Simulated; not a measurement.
Method: DFT PBE, scalar-relativistic, plane waves, PAW. All cells share a 420 eV cutoff and Γ-centred k meshes spaced at most about 0.3 Å⁻¹ (about 0.25 or finer for metals, 2π included). No spin polarisation.

Each guess is relaxed in cell and atoms at zero pressure, on a coarse mesh first where it starts far from rest and then on a converged one. The steps can't lower the symmetry of the start, but it can rise. Energies are static (0 K, no zero-point motion).

Two unrelaxed guesses for Sc2AlP3:

A.

```cif
data_structure
_symmetry_space_group_name_H-M 'P-6m2'
_symmetry_Int_Tables_number 187
_cell_length_a 4.0510
_cell_length_b 4.0510
_cell_length_c 7.5716
_cell_angle_alpha 90.000
_cell_angle_beta 90.000
_cell_angle_gamma 120.000
_cell_volume 107.61
loop_
_atom_site_label
_atom_site_type_symbol
_atom_site_symmetry_multiplicity
_atom_site_Wyckoff_symbol
_atom_site_fract_x
_atom_site_fract_y
_atom_site_fract_z
_atom_site_occupancy
Sc1 Sc 2 i 0.66667 0.33333 0.23545 1
Al1 Al 1 a 0.00000 0.00000 0.00000 1
P1 P 1 b 0.00000 0.00000 0.50000 1
P2 P 1 c 0.33333 0.66667 0.00000 1
P3 P 1 d 0.33333 0.66667 0.50000 1
```

B.

```cif
data_structure
_symmetry_space_group_name_H-M 'Cmmm'
_symmetry_Int_Tables_number 65
_cell_length_a 5.0183
_cell_length_b 10.6170
_cell_length_c 3.9514
_cell_angle_alpha 90.000
_cell_angle_beta 90.000
_cell_angle_gamma 90.000
_cell_volume 210.53
loop_
_atom_site_label
_atom_site_type_symbol
_atom_site_symmetry_multiplicity
_atom_site_Wyckoff_symbol
_atom_site_fract_x
_atom_site_fract_y
_atom_site_fract_z
_atom_site_occupancy
Sc1 Sc 4 j 0.00000 0.34503 0.50000 1
Al1 Al 2 a 0.00000 0.00000 0.00000 1
P1 P 4 j 0.50000 0.35461 0.50000 1
P2 P 2 b 0.50000 0.00000 0.00000 1
```

Question: Which guess leads to the lower structure, and by how much?

Answer: B ends lower, by 0.34 eV/atom. A: P-6m2 at 17.9 Å³/atom → P-6m2 at 17.4 Å³/atom; B: Cmmm at 17.5 Å³/atom → Cmmm at 20.3 Å³/atom. Counting P atoms around Al and Sc (those within 1.25 times the shortest such distance or 1.15 times the sum of covalent radii; a plus sign parts nearer from farther groups), the end of A has Sc 6+3, Al 3 and the end of B has Sc 5, Al 6. The end of A holds P–P nets (shortest 2.37 Å); in the end of B the shortest P–P distance is 3.37 Å. End of A. Conventional cell: a = 4.099 Å, c = 7.176 Å. Sc has 6 P at 2.85 Å, 3 P at 3.10 Å, 3 Al at 3.10 Å and 1 Sc at 3.16 Å; around Al lie 3 P at 2.37 Å and 6 Sc at 3.10 Å; P on its first site has 3 P at 2.37 Å and 6 Sc at 2.85 Å; 2 more sites not described. End of B. Conventional cell: a = 5.234 Å, b = 12.091 Å, c = 3.844 Å. Around Sc lie 5 P at 2.58–2.62 Å; around Al lie 6 P at 2.56–2.62 Å; P on a site of symmetry m2m has 2 Al at 2.56 Å and 3 Sc at 2.58–2.62 Å; 1 more site not described.

Ends held by symmetry can be saddle points.
